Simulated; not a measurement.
# VF2 (element-swapped structure): how the settings move a single-point run

Question: which choices in the input matter for VF2 (element-swapped structure)?

Method: reference: DFT r2SCAN+U, plane waves, PAW, scalar-relativistic, collinear spin.

**1. The starting structure**

The structure is tetragonal, space group P4_2/mnm (No. 136). The conventional cell has a = 4.891 Å, b = 4.891 Å, c = 3.215 Å, α = 90.00°, β = 90.00°, γ = 90.00°. V (site symmetry mmm) has 6 F at 2.10 Å as nearest neighbours. Around F (site symmetry m2m) lie 3 V at 2.10 Å.

Structure file:

```xyz
6
Lattice="4.8905 0.0000 0.0000 0.0000 4.8905 0.0000 0.0000 0.0000 3.2148" Properties=species:S:1:pos:R:3 pbc="T T T"
V     0.0000    0.0000    0.0000
V     2.4453    2.4453    1.6074
F     1.4867    1.4867    0.0000
F     3.4038    3.4038    0.0000
F     3.9320    0.9585    1.6074
F     0.9585    3.9320    1.6074
```

**2. Baseline**

The input, input.yaml:

```yaml
crystal:
  lattice:
    - [4.8905286, 0.0, 0.0]
    - [0.0, 4.8905286, 0.0]
    - [0.0, 0.0, 3.21479717]
  atoms:
    - { symbol: V, position: [0.0, 0.0, 0.0], spin: 2.3 }
    - { symbol: V, position: [0.5, 0.5, 0.5], spin: 2.3 }
    - { symbol: F, position: [0.304, 0.304, 0.0] }
    - { symbol: F, position: [0.696, 0.696, 0.0] }
    - { symbol: F, position: [0.804, 0.196, 0.5] }
    - { symbol: F, position: [0.196, 0.804, 0.5] }
kpoints:
  mp_grid: { grid: [4, 4, 6], shift: [0, 0, 0] }
magnetization:
  spin_polarized: true
scf:
  occupations: { method: fermi_dirac }
hamiltonian:
  pseudopotentials: { kind: paw }
  xc: r2scan
  hubbard:
    projectors: all-electron-ortho-atomic
    sites: [{ species: V, l: d, u_eff: 3.38 }]
basis:
  ecutwfc: 500
output:
  forces: true
  stress: true
  eigenvalues: true
```

Command:

```bash
$ dft run input.yaml --threads 1 --pin off --max-ram 2560MiB --backend cpu --events-out ev --progress --plain --runs-dir out
```

Standard output, cut to the lines that bear on the results:

```text
Warning: RAYON_NUM_THREADS=1 ignored (pool sized by the plan → 1); use --threads N
V: projections on atomic orbitals take those of the free atom [Ne] 3s2 3p6 3d3 4s2, of charge +0.00 (hamiltonian.pseudopotentials.projection_atoms); the dataset's partial waves leave at most 5.8e-7 of an orbital's norm unspanned inside its sphere
F: projections on atomic orbitals take those of the free atom [He] 2s2 2p5, of charge +0.00 (hamiltonian.pseudopotentials.projection_atoms); the dataset's partial waves leave at most 1.6e-8 of an orbital's norm unspanned inside its sphere
[...]
Pseudopotentials: kind: paw
Pseudopotential: V, paw, valence charge 13, recommended cutoff 500 eV (meta_gga), V.paw
Pseudopotential: F, paw, valence charge 7, recommended cutoff 500 eV (meta_gga), F.paw
Functional definition: r2SCAN
[...]
Crystal: 6 atoms, lattice volume = 76.889 Å³
Basis set: ecut = 500 eV, 1947 PW (Γ), exchange–correlation on 144×144×96 points (64 copies of the dense FFT grid, shifted against one another)
Bands: 36, of which v1, the nominal top of the filled ones, is band 27 counted from 1 (26 counted from 0)
Symmetry: 16 space group operations
Space group: P42/mnm (ITA 136), of the structure as read, at distance tolerance 4.3e-5 Å
Magnetic group: BNS 136.495 (UNI 1155), of the structure as read, at distance tolerance 4.3e-5 Å
k-points: 24 of 96
[...]
Starting moments: Σ|m| = 4.6 μB on 2 of 6 sites
[...]
this state was not tested for a lower state beside it, because the mixer in use, unlike msr1, does not test its closes by its own steps (another_mixer; see scf.mixing.algorithm and scf.lower_state_search)
SCF converged after 16 iterations
Magnetization: 6.0000 μB (30.0000 up, 24.0000 down)
Absolute magnetization: 6.0335 μB (∫|ρ↑−ρ↓|, with the PAW one-centre terms)
Spin contamination: 0.0063 ħ² per cell (⟨S²⟩ above its minimum at these occupations)
Per-site moments (μB) at R_I (Å): [(2.32091189739352, 0.8672979849110054), (2.320911897393523, 0.8672979849110056), (0.024283563192696398, 0.8672979849110054), (0.024283563192696547, 0.8672979849110057), (0.024283563192696728, 0.8672979849110056), (0.02428356319269664, 0.8672979849110056)]
Free energy (F): -9078.270600 eV
[...]
E sigma→0 (E₀):  -9078.270600 eV
Entropy (-TS):   -0.000000 eV (-0.000 meV/atom)
Fermi energy:    8.484225 eV
[...]
--- Forces (eV/Å), atoms counted from 1 ---
  atom   1  V      0.00000000    -0.00000000     0.00000000
  atom   2  V     -0.00000000     0.00000000     0.00000000
  atom   3  F     -0.01137844    -0.01137844     0.00000000
  atom   4  F      0.01137844     0.01137844     0.00000000
  atom   5  F     -0.01137844     0.01137844     0.00000000
  atom   6  F      0.01137844    -0.01137844     0.00000000
[...]
--- Stress (GPa, compression-positive) ---
       -0.619235       0.000000       0.000000
        0.000000      -0.619235       0.000000
        0.000000       0.000000       2.279822
  P = ⅓ Tr σ = 0.3471 GPa (3.471 kbar)
--- Band table (eV; the first three rows and the last of 48) ---
[...]
Occupation matrices written to <dir>
```

Wall time 43 s (1 thread of Arm Neoverse V2, shared host); peak memory 0.79 GiB.

**3. Changed: occupations.method tetrahedron, mixing.algorithm msr1, mixing.beta 0.3**

Changes to input.yaml since step 2:

```diff
@@ -17,3 +17,4 @@
 scf:
-  occupations: { method: fermi_dirac }
+  occupations: { method: tetrahedron }
+  mixing: { algorithm: msr1, beta: 0.3 }
 hamiltonian:
@@ -30 +31,5 @@
   eigenvalues: true
+  write_density: true
+  write_potential: true
+  elf: true
+  volumetric_format: npy
```

Command:

```bash
$ dft run input.yaml --threads 1 --pin off --max-ram 2560MiB --backend cpu --events-out ev --progress --plain --runs-dir out
```

Standard output, cut to the lines that bear on the results:

```text
Warning: output.forces, output.stress, relax.cell or npt_langevin: where a Kohn–Sham band that disperses or a degenerate level is filled in part under the method tetrahedron, the forces or the stress that this run publishes need not agree with its energy (scf.occupations.method in the [...]
Warning: RAYON_NUM_THREADS=1 ignored (pool sized by the plan → 1); use --threads N
V: projections on atomic orbitals take those of the free atom [Ne] 3s2 3p6 3d3 4s2, of charge +0.00 (hamiltonian.pseudopotentials.projection_atoms); the dataset's partial waves leave at most 5.8e-7 of an orbital's norm unspanned inside its sphere
F: projections on atomic orbitals take those of the free atom [He] 2s2 2p5, of charge +0.00 (hamiltonian.pseudopotentials.projection_atoms); the dataset's partial waves leave at most 1.6e-8 of an orbital's norm unspanned inside its sphere
band count auto-derived: 37 (N_el = 54.0; filled up to band 27; 36 by the electrons, moments and atoms)
[...]
[... 1 set-up line as earlier in the session ...]
[...]
Absolute magnetization: 6.0336 μB (∫|ρ↑−ρ↓|, with the PAW one-centre terms)
Spin contamination: 0.0063 ħ² per cell (⟨S²⟩ above its minimum at these occupations)
Per-site moments (μB) at R_I (Å): [(2.3209170784918727, 0.8672979849110054), (2.3209170784918745, 0.8672979849110056), (0.024274213790439942, 0.8672979849110054), (0.024274213790439793, 0.8672979849110057), (0.024274213790439952, 0.8672979849110056), (0.024274213790439897, 0.8672979849110056)]
Free energy (F): -9078.270600 eV
[...]
E sigma→0 (E₀):  -9078.270600 eV
Fermi energy:    6.942796 eV
[...]
--- Forces (eV/Å), atoms counted from 1 ---
  atom   1  V      0.00000000    -0.00000000     0.00000000
  atom   2  V      0.00000000     0.00000000     0.00000000
  atom   3  F     -0.01137387    -0.01137387     0.00000000
  atom   4  F      0.01137387     0.01137387     0.00000000
  atom   5  F     -0.01137387     0.01137387     0.00000000
  atom   6  F      0.01137387    -0.01137387     0.00000000
[...]
--- Stress (GPa, compression-positive) ---
       -0.618962       0.000000       0.000000
        0.000000      -0.618962       0.000000
        0.000000       0.000000       2.280069
  P = ⅓ Tr σ = 0.3474 GPa (3.474 kbar)
--- Band table (eV; the first three rows and the last of 48) ---
[...]
Occupation matrices written to <dir>
```

It took 26 s on 1 thread of Arm Neoverse V2, shared host; peak memory 0.61 GiB.

The changed input (smearing and mixing) leaves the energy the same to the digits printed.

**4. Changing settings: xc pbesol**

Changes to input.yaml since step 2:

```diff
@@ -20,3 +20,3 @@
   pseudopotentials: { kind: paw }
-  xc: r2scan
+  xc: pbesol
   hubbard:
@@ -30 +30,5 @@
   eigenvalues: true
+  write_density: true
+  write_potential: true
+  elf: true
+  volumetric_format: npy
```

Command:

```bash
$ dft run input.yaml --threads 1 --pin off --max-ram 2560MiB --backend cpu --events-out ev --progress --plain --runs-dir out
```

Standard output, cut to the lines that bear on the results:

```text
Warning: RAYON_NUM_THREADS=1 ignored (pool sized by the plan → 1); use --threads N
V: projections on atomic orbitals take those of the free atom [Ne] 3s2 3p6 3d3 4s2, of charge +0.00 (hamiltonian.pseudopotentials.projection_atoms); the dataset's partial waves leave at most 5.8e-7 of an orbital's norm unspanned inside its sphere
F: projections on atomic orbitals take those of the free atom [He] 2s2 2p5, of charge +0.00 (hamiltonian.pseudopotentials.projection_atoms); the dataset's partial waves leave at most 1.6e-8 of an orbital's norm unspanned inside its sphere
[...]
[... 1 set-up line as earlier in the session ...]
Pseudopotential: V, paw, valence charge 13, recommended cutoff 420 eV (normal), V.paw
Pseudopotential: F, paw, valence charge 7, recommended cutoff 420 eV (normal), F.paw
Functional definition: PBEsol
[...]
Crystal: 6 atoms, lattice volume = 76.889 Å³
[...]
Free energy (F): -8973.627186 eV
[...]
E sigma→0 (E₀):  -8973.627184 eV
Entropy (-TS):   -0.000003 eV (-0.000 meV/atom)
Fermi energy:    8.573443 eV
[...]
--- Forces (eV/Å), atoms counted from 1 ---
  atom   1  V      0.00000000    -0.00000000     0.00000000
  atom   2  V     -0.00000000     0.00000000     0.00000000
  atom   3  F      0.02834043     0.02834043     0.00000000
  atom   4  F     -0.02834043    -0.02834043     0.00000000
  atom   5  F      0.02834043    -0.02834043     0.00000000
  atom   6  F     -0.02834043     0.02834043     0.00000000
[...]
--- Stress (GPa, compression-positive) ---
       -2.205605       0.000000       0.000000
        0.000000      -2.205605       0.000000
        0.000000       0.000000       0.031409
  P = ⅓ Tr σ = -1.4599 GPa (-14.599 kbar)
--- Band table (eV; the first three rows and the last of 48) ---
[...]
Occupation matrices written to <dir>
```

Run time: 17 s. Hardware: 1 thread of Arm Neoverse V2, shared host; peak memory 0.46 GiB.

A change of functional puts the total energy on another scale; the pressure goes from 0.3 to -1.5 GPa and the largest force goes from 0.02 to 0.04 eV/Å. At this fixed cell a lower pressure means that this functional prefers a smaller volume than the reference.

**5. Variant: hubbard.sites [{species: V, l: d, u_eff: 4.0}], hubbard.double_counting fll, projectors left out**

Changes to input.yaml since step 2:

```diff
@@ -21,5 +21,3 @@
   xc: r2scan
-  hubbard:
-    projectors: all-electron-ortho-atomic
-    sites: [{ species: V, l: d, u_eff: 3.38 }]
+  hubbard: { sites: [{ species: V, l: d, u_eff: 4.0 }], double_counting: fll }
 basis:
@@ -30 +28,5 @@
   eigenvalues: true
+  write_density: true
+  write_potential: true
+  elf: true
+  volumetric_format: npy
```

Command:

```bash
$ dft run input.yaml --threads 1 --pin off --max-ram 2560MiB --backend cpu --events-out ev --progress --plain --runs-dir out
```

Standard output, cut to the lines that bear on the results:

```text
Warning: RAYON_NUM_THREADS=1 ignored (pool sized by the plan → 1); use --threads N
V: projections on atomic orbitals take those of the free atom [Ne] 3s2 3p6 3d3 4s2, of charge +0.00 (hamiltonian.pseudopotentials.projection_atoms); the dataset's partial waves leave at most 5.8e-7 of an orbital's norm unspanned inside its sphere
F: projections on atomic orbitals take those of the free atom [He] 2s2 2p5, of charge +0.00 (hamiltonian.pseudopotentials.projection_atoms); the dataset's partial waves leave at most 1.6e-8 of an orbital's norm unspanned inside its sphere
[...]
[... 4 set-up lines as earlier in the session ...]
[...]
Crystal: 6 atoms, lattice volume = 76.889 Å³
[...]
Per-site moments (μB) at R_I (Å): [(2.3230723723824074, 0.8672979849110054), (2.3230723723824083, 0.8672979849110056), (0.022986502423561848, 0.8672979849110054), (0.022986502423561934, 0.8672979849110057), (0.022986502423561993, 0.8672979849110056), (0.022986502423561966, 0.8672979849110056)]
Free energy (F): -9078.024243 eV
[...]
E sigma→0 (E₀):  -9078.024243 eV
Fermi energy:    8.351617 eV
[...]
--- Forces (eV/Å), atoms counted from 1 ---
  atom   1  V      0.00000000    -0.00000000     0.00000000
  atom   2  V     -0.00000000     0.00000000     0.00000000
  atom   3  F     -0.01899370    -0.01899370     0.00000000
  atom   4  F      0.01899370     0.01899370     0.00000000
  atom   5  F     -0.01899370     0.01899370     0.00000000
  atom   6  F      0.01899370    -0.01899370     0.00000000
[...]
--- Stress (GPa, compression-positive) ---
       -0.047250       0.000000       0.000000
        0.000000      -0.047250       0.000000
        0.000000       0.000000       2.998992
  P = ⅓ Tr σ = 0.9682 GPa (9.682 kbar)
--- Band table (eV; the first three rows and the last of 48) ---
[...]
Occupation matrices written to <dir>
```

Wall time 45 s (1 thread of Arm Neoverse V2, shared host); peak memory 0.8 GiB.

Changing the Hubbard U moves the energy by +41.1 meV/atom, and the pressure goes from 0.3 to 1.0 GPa. The U term adds an energy of its own, so the shift says nothing about which run is better.

**6. Changing settings: symmetry.detect false, scf.algorithm direct_min, preconditioner kerker**

Changes to input.yaml since step 2:

```diff
@@ -12,2 +12,3 @@
     - { symbol: F, position: [0.196, 0.804, 0.5] }
+  symmetry: { detect: false }
 kpoints:
@@ -18,2 +19,4 @@
   occupations: { method: fermi_dirac }
+  algorithm: direct_min
+  mixing: { preconditioner: kerker }
 hamiltonian:
@@ -30 +33,5 @@
   eigenvalues: true
+  write_density: true
+  write_potential: true
+  elf: true
+  volumetric_format: npy
```

Command:

```bash
$ dft run input.yaml --threads 1 --pin off --max-ram 2560MiB --backend cpu --events-out ev --progress --plain --runs-dir out
```

Standard output, cut to the lines that bear on the results:

```text
Warning: RAYON_NUM_THREADS=1 ignored (pool sized by the plan → 1); use --threads N
V: projections on atomic orbitals take those of the free atom [Ne] 3s2 3p6 3d3 4s2, of charge +0.00 (hamiltonian.pseudopotentials.projection_atoms); the dataset's partial waves leave at most 5.8e-7 of an orbital's norm unspanned inside its sphere
F: projections on atomic orbitals take those of the free atom [He] 2s2 2p5, of charge +0.00 (hamiltonian.pseudopotentials.projection_atoms); the dataset's partial waves leave at most 1.6e-8 of an orbital's norm unspanned inside its sphere
[...]
[... 4 set-up lines as earlier in the session ...]
[...]
Free energy (F): -9078.270600 eV
[...]
E sigma→0 (E₀):  -9078.270600 eV
Entropy (-TS):   -0.000000 eV (-0.000 meV/atom)
Fermi energy:    8.484354 eV
[...]
--- Forces (eV/Å), atoms counted from 1 ---
  atom   1  V     -0.00000001     0.00000011    -0.00000011
  atom   2  V     -0.00000020     0.00000027     0.00000001
  atom   3  F     -0.01138939    -0.01138972    -0.00000197
  atom   4  F      0.01138970     0.01138964     0.00000192
  atom   5  F     -0.01139544     0.01139302    -0.00000066
  atom   6  F      0.01139516    -0.01139250     0.00000073
[...]
--- Stress (GPa, compression-positive) ---
       -0.619307      -0.000003       0.000011
       -0.000002      -0.619306      -0.000006
       -0.000004      -0.000001       2.280279
  P = ⅓ Tr σ = 0.3472 GPa (3.472 kbar)
--- Band table (eV; the first three rows and the last of 104) ---
[...]
Occupation matrices written to <dir>
```

Wall time 3.7 min (1 thread of Arm Neoverse V2, shared host); peak memory 1.1 GiB.

Same state: the changed use of symmetry, solver and mixing leaves the energy within 0.5 meV/atom.

**7. Comparison**

```csv
run,ending,energy change,pressure (GPa),abs. moment (μB),force (eV/Å),cycles,time
reference,converged,0,0.3,6.03,0.02,16,43 s
"1: occupations.method tetrahedron, mixing.algorithm msr1, mixing.beta 0.3",converged,0.0 meV/atom (σ→0),0.3,6.03,0.02,13,26 s
2: xc pbesol,converged,not comparable,-1.5,6.08,0.04,15,17 s
"3: hubbard.sites [{species: V, l: d, u_eff: 4.0}], hubbard.double_counting fll, projectors left out",converged,+41.1 meV/atom (U changed: no physical gain or loss),1.0,6.03,0.03,16,45 s
"4: symmetry.detect false, scf.algorithm direct_min, preconditioner kerker",converged,0.0 meV/atom,0.3,6.03,0.02,13,3.7 min
```

Times don't compare one to one where runs were asked for different outputs or read a saved state (see the inputs); cycles may leave out searches for a lower state.

Residual by cycle in the longest SCF loop of each run; runs are numbered as in the table. The quantity is the density residual dr2, in eV.

```csv
cycle,reference,run 1,run 2,run 3,run 4
1,61.2,61,99.3,59.5,60.9
2,6.25,6.27,4.12,6.36,6.83
4,0.217,0.232,0.197,0.215,0.323
5,0.0365,0.0394,0.0851,0.0353,0.0844
6,0.00617,0.00636,0.018,0.00614,0.039
8,9.7e-4,6.9e-4,0.00162,0.00102,0.00486
9,2.8e-4,9.2e-5,1.2e-4,2.6e-4,0.00183
11,3.3e-5,3.5e-6,7.6e-5,3.9e-5,1.4e-5
12,1.3e-5,1.5e-7,2.9e-5,1.3e-5,3.0e-8
13,1.2e-6,1.9e-8,2.3e-6,1.3e-6,4.4e-8
15,8.6e-8,-,3.0e-8,1.1e-7,-
16,2.9e-8,-,-,3.6e-8,-
```

**Reading.** Of the converged runs whose energies compare with the reference's, none moves it noticeably. A changed U is a change of model: its shifts are not errors of convergence. Of the variants the dearest is «symmetry.detect false, scf.algorithm direct_min, preconditioner kerker» (3.7 min), the cheapest «xc pbesol» (17 s), on a shared host.

Caveats on the reference run: its magnetic state comes from one start and may not be the lowest; the structure is made up and not relaxed.
